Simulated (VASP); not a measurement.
## Mesh, vacuum, cutoff and functional for the (0 0 1) face of CuGePSe

How far does the level below the vacuum of the (0 0 1) face of CuGePSe depend on the numerical settings, and how far on the functional? The start is a computed cell from the Materials Project.

Main program and level: VASP 6.6.1; LDA, no spin polarisation; plane waves and PAW (Ge_d, P, Cu, Se), in the first sound run; inputs show where later runs differ.

## 1. The structure

The cell holds 8 atoms: 2 Ge, 2 P, 2 Cu and 2 Se. Its edges and angles: a = 3.908 Å, b = 3.908 Å, c = 25.342 Å, α = 90.0°, β = 90.0°, γ = 120.0°. It derives from CuGePSe. The (0 0 1) slab of CuGePSe, cut from the database cell. Vacuum lies along c.

As a file:

```xyz
8
Lattice="3.9076 0.0000 0.0000 -1.9538 3.3841 0.0000 0.0000 0.0000 25.3417" Properties=species:S:1:pos:R:3
Ge    0.0000    2.2561    7.5000
Ge    0.0000    0.0000   13.8682
P     1.9538    1.1280    8.4520
P     0.0000    2.2561   14.8202
Cu    1.9538    1.1280   10.6870
Cu    0.0000    2.2561   17.0552
Se    0.0000    0.0000   11.4735
Se    1.9538    1.1280   17.8417
```

## 2. The base run

The base run sets the number that all others are held against.

File INCAR:

```
SYSTEM = CuGePSe
PREC = Normal
ENCUT = 380
EDIFF = 1E-06
NELM = 120
ISMEAR = 0
SIGMA = 0.05
LREAL = .FALSE.
ALGO = Normal
GGA = CA
NBANDS = 44
LORBIT = 11
LWAVE = .FALSE.
LCHARG = .FALSE.
KPAR = 4
IDIPOL = 3
LDIPOL = .TRUE.
DIPOL = 0.5 0.5 0.502
LVHAR = .TRUE.
LVACPOTAV = .TRUE.
NEDOS = 1500
```

File POSCAR:

```
CuGePSe
1.0
    3.9076160419      0.0000000000      0.0000000000
   -1.9538080210      3.3840947606      0.0000000000
    0.0000000000      0.0000000000     25.3416781228
Ge P Cu Se
2 2 2 2
Direct
    0.3333333300      0.6666666700      0.2959551400
    0.0000000000      0.0000000000      0.5472477900
    0.6666666700      0.3333333300      0.3335213800
    0.3333333300      0.6666666700      0.5848140300
    0.6666666700      0.3333333300      0.4217168100
    0.3333333300      0.6666666700      0.6730094600
    0.0000000000      0.0000000000      0.4527522100
    0.6666666700      0.3333333300      0.7040448600
```

File KPOINTS:

```
Automatic mesh
0
Gamma
9 9 1
0 0 0
```

The projector-augmented-wave data sets are Ge_d, P, Cu and Se (PBE family, release 64).

The run is started by

```console
$ mpirun -np 4 vasp_std
```

What it wrote:

```text
[banner, memory and clock lines left out]
running    4 mpi-ranks, on    1 nodes
 distrk:  each k-point on    1 cores,    4 groups
 distr:  one band on    1 cores,    1 groups

 POSCAR found type information on POSCAR GeP CuSe
 POSCAR found :  4 types and       8 ions
|                                                                             |
|               ----> ADVICE to this user running VASP <----                  |
|                                                                             |
|     You enforced a specific xc type in the INCAR file but a different       |
|     [... a line on the potential file left out ...]
|     I HOPE YOU KNOW WHAT YOU ARE DOING!                                     |
|                                                                             |

 LDA part: xc-table for (Slater(with rela. corr.)+CA(PZ))
 , standard interpolation
 POSCAR, INCAR and KPOINTS ok, starting setup
 FFT: planning ... GRIDC
 FFT: planning ... GRID_SOFT
 FFT: planning ... GRID
 WAVECAR not read
 entering main loop
       N       E                     dE             d eps       ncg     rms          rms(c)
DAV:   1     0.640840851595E+03    0.64084E+03   -0.27022E+04  1368   0.184E+03
DAV:   2     0.733595874967E+02   -0.56748E+03   -0.54912E+03  1092   0.517E+02
DAV:   3    -0.356171801345E+02   -0.10898E+03   -0.10685E+03  1548   0.192E+02
DAV:   4    -0.435116986562E+02   -0.78945E+01   -0.77863E+01  1352   0.583E+01
DAV:   5    -0.438946642805E+02   -0.38297E+00   -0.38202E+00  1632   0.131E+01    0.199E+01
DAV:   6    -0.519853246213E+02   -0.80907E+01   -0.13857E+02  1416   0.190E+02    0.177E+01
DAV:   7    -0.483972525380E+02    0.35881E+01   -0.11610E+02  1440   0.103E+02    0.110E+01
DAV:   8    -0.407341287210E+02    0.76631E+01   -0.87062E+01  1596   0.399E+01    0.674E+00
DAV:   9    -0.405675381053E+02    0.16659E+00   -0.24885E+01  1564   0.682E+01    0.842E+00
DAV:  10    -0.404913392058E+02    0.76199E-01   -0.36348E+00  1632   0.273E+01    0.584E+00
DAV:  11    -0.397112576048E+02    0.78008E+00   -0.25877E+00  1520   0.250E+01    0.170E+00
DAV:  12    -0.396962570665E+02    0.15001E-01   -0.51355E-01  1580   0.121E+01    0.826E-01
DAV:  13    -0.396871676798E+02    0.90894E-02   -0.11164E-01  1528   0.332E+00    0.313E-01
DAV:  14    -0.396867227464E+02    0.44493E-03   -0.12128E-02  1612   0.999E-01    0.156E-01
DAV:  15    -0.396866797804E+02    0.42966E-04   -0.33842E-03  1624   0.102E+00    0.125E-01
DAV:  16    -0.396865256072E+02    0.15417E-03   -0.16845E-03  1544   0.577E-01    0.514E-02
DAV:  17    -0.396866040374E+02   -0.78430E-04   -0.10552E-03  1576   0.206E-01    0.481E-02
DAV:  18    -0.396866455399E+02   -0.41503E-04   -0.10047E-04  1288   0.785E-02    0.371E-02
DAV:  19    -0.396866703923E+02   -0.24852E-04   -0.29552E-04  1488   0.149E-01    0.163E-02
DAV:  20    -0.396867417438E+02   -0.71352E-04   -0.41185E-05  1104   0.534E-02    0.967E-03
DAV:  21    -0.396868184126E+02   -0.76669E-04   -0.26390E-05  1264   0.508E-02    0.918E-03
DAV:  22    -0.396868585359E+02   -0.40123E-04   -0.60542E-06  1116   0.107E-02    0.913E-03
DAV:  23    -0.396868900229E+02   -0.31487E-04   -0.45849E-05  1000   0.336E-02    0.446E-03
DAV:  24    -0.396869055106E+02   -0.15488E-04   -0.34859E-06  1044   0.116E-02    0.254E-03
DAV:  25    -0.396869180064E+02   -0.12496E-04   -0.75108E-07   796   0.541E-03    0.108E-03
DAV:  26    -0.396869305736E+02   -0.12567E-04   -0.85176E-07   788   0.492E-03    0.892E-04
DAV:  27    -0.396869340691E+02   -0.34955E-05   -0.20562E-07   804   0.612E-03    0.103E-03
DAV:  28    -0.396869365126E+02   -0.24435E-05   -0.30210E-07   740   0.709E-03    0.101E-03
DAV:  29    -0.396869376435E+02   -0.11309E-05   -0.22764E-07   744   0.436E-03    0.339E-04
DAV:  30    -0.396869379685E+02   -0.32496E-06   -0.63002E-08   636   0.133E-03
|                                                                             |
|           W    W    AA    RRRRR   N    N  II  N    N   GGGG   !!!           |
|           W    W   A  A   R    R  NN   N  II  NN   N  G    G  !!!           |
|           W    W  A    A  R    R  N N  N  II  N N  N  G       !!!           |
|           W WW W  AAAAAA  RRRRR   N  N N  II  N  N N  G  GGG   !            |
|           WW  WW  A    A  R   R   N   NN  II  N   NN  G    G                |
|           W    W  A    A  R    R  N    N  II  N    N   GGGG   !!!           |
|                                                                             |
|     Did not find any points to average over, which means that no vacuum     |
|     field-free region was found. Please increase the size of  your cell     |
|     in the dimension of the dipole correction to obtain accurate            |
|     workfunction values.                                                    |
|                                                                             |

   1 F= -.39686938E+02 E0= -.39682405E+02  d E =-.906606E-02
```

It took 71 s on 4 MPI ranks of AMD EPYC 7R43, shared host; peak memory 0.91 GiB.

Lines that name or quote the potential files are left out of all logs, and their timing lines are given in words.

OUTCAR, selected parts (step 2):

```text
ion  position               nearest neighbor table
   1  0.333  0.667  0.296-   3 2.45   3 2.45   3 2.45
   2  0.000  0.000  0.547-   7 2.39   4 2.45   4 2.45   4 2.45
   3  0.667  0.333  0.334-   5 2.24   1 2.45   1 2.45   1 2.45
   4  0.333  0.667  0.585-   6 2.24   2 2.45   2 2.45   2 2.45
   5  0.667  0.333  0.422-   3 2.24   7 2.39   7 2.39   7 2.39
   6  0.333  0.667  0.673-   4 2.24   8 2.39   8 2.39   8 2.39
   7  0.000  0.000  0.453-   5 2.39   5 2.39   5 2.39   2 2.39
   8  0.667  0.333  0.704-   6 2.39   6 2.39   6 2.39

  LATTYP: Found a hexagonal cell.
 ALAT       =     3.9076160419
 C/A-ratio  =     6.4852016808

 Subroutine GETGRP returns: Found  6 space group operations
 (whereof  6 operations were pure point group operations)

The static configuration has the point symmetry C_3v.

 Found     12 irreducible k-points:

   k-points           NKPTS =     12   k-points in BZ     NKDIM =     12   number of bands    NBANDS=     44

   dimension x,y,z NGX =    20 NGY =   20 NGZ =  126
   dimension x,y,z NGXF=    40 NGYF=   40 NGZF=  252

   ENCUT  =  380.0 eV  27.93 Ry    5.28 a.u.   6.21  6.21 40.28*2*pi/ulx,y,z

   NELECT =      72.0000    total number of electrons

 k-points in reciprocal lattice and weights: Automatic mesh
   0.00000000  0.00000000  0.00000000       0.012
   0.11111111 -0.00000000  0.00000000       0.074
   0.22222222 -0.00000000  0.00000000       0.074
   0.33333333 -0.00000000  0.00000000       0.074
   0.44444444 -0.00000000  0.00000000       0.074
   0.11111111  0.11111111  0.00000000       0.074
   0.22222222  0.11111111  0.00000000       0.148
   0.33333333  0.11111111  0.00000000       0.148
   0.44444444  0.11111111  0.00000000       0.074
   0.22222222  0.22222222  0.00000000       0.074
   0.33333333  0.22222222  0.00000000       0.148
   0.33333333  0.33333333  0.00000000       0.025

 dipolmoment           0.000000      0.000000      0.093076 electrons x Angstroem

 average (electrostatic) potential at core
       1 -79.0983       2 -79.8461       3 -89.1648       4 -89.5649       5 -71.1948
       6 -71.2446       7 -58.9449       8 -58.0564

 E-fermi :  -0.7343

 k-point     1 :       0.0000    0.0000    0.0000
  band No.  band energies     occupation
    ...
     28      -2.5202      2.00000
     29      -2.5202      2.00000
     30      -2.1031      2.00000
     31      -2.1031      2.00000
     32      -1.7078      2.00000
     33      -0.6480      0.01457
     34      -0.5846      0.00002
     35      -0.5846      0.00002
     36      -0.3153      0.00000
     37       0.1607      0.00000
    ...

 k-point     2 :       0.1111   -0.0000    0.0000
  band No.  band energies     occupation
    ...
     30      -2.5575      2.00000
     31      -2.3022      2.00000
     32      -1.4721      2.00000
     33      -0.8767      1.99994
     34      -0.7215      0.71693
     35      -0.5588      0.00000
     36      -0.0747      0.00000
     37      -0.0226      0.00000
     38       0.1156      0.00000
     39       0.6374      0.00000
    ...

 k-point     3 :       0.2222   -0.0000    0.0000
  band No.  band energies     occupation
    ...
     31      -2.6338      2.00000
     32      -2.1144      2.00000
     33      -1.5786      2.00000
     34      -1.0775      2.00000
     35      -0.9146      2.00000
     36      -0.4518      0.00000
     37      -0.3239      0.00000
     38       0.3215      0.00000
     39       0.7902      0.00000
     40       1.9222      0.00000
    ...

  Total       -7.8136912     -7.8136912     -2.3018402      0.0000000      0.0000000      0.0000000
  in kB      -37.3574354    -37.3574354    -11.0051504      0.0000000      0.0000000      0.0000000
  external PRESSURE =     -28.5733404 kB  Pullay stress =       0.0000000 kB

  energy-cutoff  :      380.00
  volume of cell :      335.11
      direct lattice vectors                 reciprocal lattice vectors
     3.907616042  0.000000000  0.000000000     0.255910506  0.147750000  0.000000000
    -1.953808021  3.384094761  0.000000000     0.000000000  0.295499999  0.000000000
     0.000000000  0.000000000 25.341678123     0.000000000  0.000000000  0.039460686

 POSITION                                       TOTAL-FORCE (eV/Angst)
 -----------------------------------------------------------------------------------
     -0.00000      2.25606      7.50000        -0.000000      0.000000     -0.259643
      0.00000      0.00000     13.86818        -0.000000     -0.000000      0.216503
      1.95381      1.12803      8.45199        -0.000000      0.000000      0.559642
     -0.00000      2.25606     14.82017        -0.000000      0.000000      0.201443
      1.95381      1.12803     10.68701        -0.000000     -0.000000      0.270539
     -0.00000      2.25606     17.05519         0.000000      0.000000      0.268080
      0.00000      0.00000     11.47350         0.000000      0.000000     -0.651683
      1.95381      1.12803     17.84168        -0.000000      0.000000     -0.604882
 -----------------------------------------------------------------------------------
    total drift:                                0.000022      0.000009     -0.016987

  FREE ENERGIE OF THE ION-ELECTRON SYSTEM (eV)
  ---------------------------------------------------
  free  energy   TOTEN  =       -39.6869379685 eV

  energy  without entropy=      -39.6778719056  energy(sigma->0) =      -39.68240494

 vacuum level on the upper side and lower side of the slab         5.475         4.201

 total charge
# of ion       s       p       d       tot
------------------------------------------
    1        1.223   0.994  10.017  12.235
    2        1.155   1.092  10.053  12.301
    3        1.046   1.389   0.000   2.435
    4        1.074   1.351   0.000   2.425
    5        0.439   0.403   9.205  10.047
    6        0.451   0.416   9.140  10.007
    7        1.461   2.333   0.059   3.853
    8        1.470   2.256   0.037   3.763
--------------------------------------------------
tot          8.320  10.234  38.512  57.066

[... 3 further parts left out ...]
```

This run has no spin polarisation, so a moment on Cu, if there is one, isn't seen. The PAW data sets were made with PBE, though LDA sets exist; this is a small mismatch.

This step gave:

- electronic cycles: 30
- electrons: 72
- free energy (TOTEN): -39.69 eV
- energy at zero smearing: -39.68 eV
- Fermi energy: -0.7343 eV
- labelled metallic, from the levels on this mesh: yes
- dipole moment: 0, 0, 0.09308 e·Å
- vacuum levels: 5.475, 4.201 eV
- work functions of the upper and lower face: 6.209, 4.935 eV
- highest filled level below the vacuum: 6.209 eV

The planar average of the electrostatic potential oscillates, so the rows of the table below give means over windows of 1 Å about each position, cut where the curve ends. Its maxima inside the range that stand out by 2 % of the span (Å: eV): 9.7: 3.12, 12.7: 2.35, 16.0: 3.27, 24.9: 6.21. Its minima: 8.1: -11.2, 11.1: -10.3, 14.6: -11.5, 17.4: -9.84.

Zero at the Fermi level. Table of planar average of the electrostatic potential by height; means over each step:

height (Å), planar average of the electrostatic potential (eV) and a bar from the least value:
```
        0        5.1 ############################
        1        4.9 ############################
        2        4.9 ############################
        3        4.9 ############################
        4        4.9 ############################
        5        4.9 ############################
        6        4.1 ##########################
        7       -3.0 #############
        8      -10.1 
        9       -2.6 ##############
       10        0.2 ###################
       11       -8.5 ###
       12       -2.8 #############
       13       -0.2 ##################
       14       -9.1 ##
       15       -7.6 #####
       16        2.1 ######################
       17       -5.8 ########
       18       -5.7 ########
       19        4.3 ##########################
       20        6.1 ##############################
       21        6.2 ##############################
       22        6.2 ##############################
       23        6.2 ##############################
       24        6.2 ##############################
       25        6.2 ##############################
```

Density of states in the PAW spheres, an atom over height of the layer and energy from the Fermi level.

Values in states/eV, 22 rows by 8 columns, each cell a mean:
```
0.13 0.14 0.14 0.07 0.04 0.06 0.30 0.32
0.36 0.28 0.53 0.35 0.14 0.20 0.78 0.80
0.42 0.23 0.59 0.33 0.12 0.13 1.02 1.04
0.11 0.08 0.74 0.38 0.08 0.07 0.65 0.47
0.08 0.09 1.09 0.36 0.07 0.11 0.85 0.41
0.26 0.30 1.83 0.28 0.13 0.16 1.15 0.40
0.36 0.32 2.47 0.25 0.21 0.21 0.92 0.19
0.27 0.23 4.52 0.15 0.25 0.19 5.71 0.19
0.22 0.23 5.40 0.11 0.18 0.17 4.33 0.30
0.23 0.35 1.34 0.09 0.24 0.30 2.74 0.49
0.25 0.45 2.03 0.46 0.25 0.50 4.55 0.90
0.27 0.49 3.07 1.27 0.39 0.44 1.60 0.43
0.10 0.14 0.74 0.62 0.35 0.37 0.73 0.47
0.10 0.17 0.54 0.72 0.40 0.38 0.30 0.14
0.02 0.04 0.27 0.36 0.13 0.12 0.08 0.02
0.01 0.03 0.27 0.39 0.11 0.10 0.06 0.01
0.13 0.10 0.07 0.01 0.01 0.01 0.01 0.00
0.21 0.14 0.07 0.01 0.01 0.01 0.00 0.00
0.23 0.14 0.04 0.00 0.00 0.00 0.00 0.00
0.20 0.11 0.05 0.11 0.24 0.16 0.05 0.01
0.20 0.09 0.03 0.08 0.30 0.18 0.04 0.00
0.37 0.15 0.02 0.03 0.14 0.08 0.01 0.00
```
Columns: height of the layer (Å) from 7.5 to 17.8 (not evenly spaced); rows upwards: energy from the Fermi level (eV) from -7.9 to 0.5.

Force by atom:

```
atom  x (eV/Å)  y (eV/Å)  z (eV/Å)   size
 Ge1     0.000     0.000    -0.260  0.260
 Ge2     0.000     0.000     0.217  0.217
  P3     0.000     0.000     0.560  0.560
  P4     0.000     0.000     0.201  0.201
 Cu5     0.000     0.000     0.271  0.271
 Cu6     0.000     0.000     0.268  0.268
 Se7     0.000     0.000    -0.652  0.652
 Se8     0.000     0.000    -0.605  0.605
```

The highest filled level lies 6.21 eV below the vacuum at the upper face.

Only the dipole across the slab is computed (IDIPOL = 3); zeros along the plane are no results.

The map of layer states is cut here 0.5 eV above the Fermi level, so it leaves out the states above that.

VASP counts the dipole in electrons times Å, so a positive number points the physical dipole along −c.

(Continued in part 2 of 5.)

[Lines on the potential files, build, host, timing and source positions are cut from VASP's logs without a mark.]

[Logs are printed without paths, hosts, clocks, repeated set-up lines and the standing remarks that a program may print on its own settings, such as how far it seeks lower states.]

[Hosts, paths, dates, database ids (printed as entryN), source tags and the programs' standing remarks are cut or masked in the printed files.]

[In band tables of VASP the shares of atoms and orbitals are scaled to a sum of 1 inside the atoms' spheres.]

[Runs that stopped without an error message from VASP are left out.]
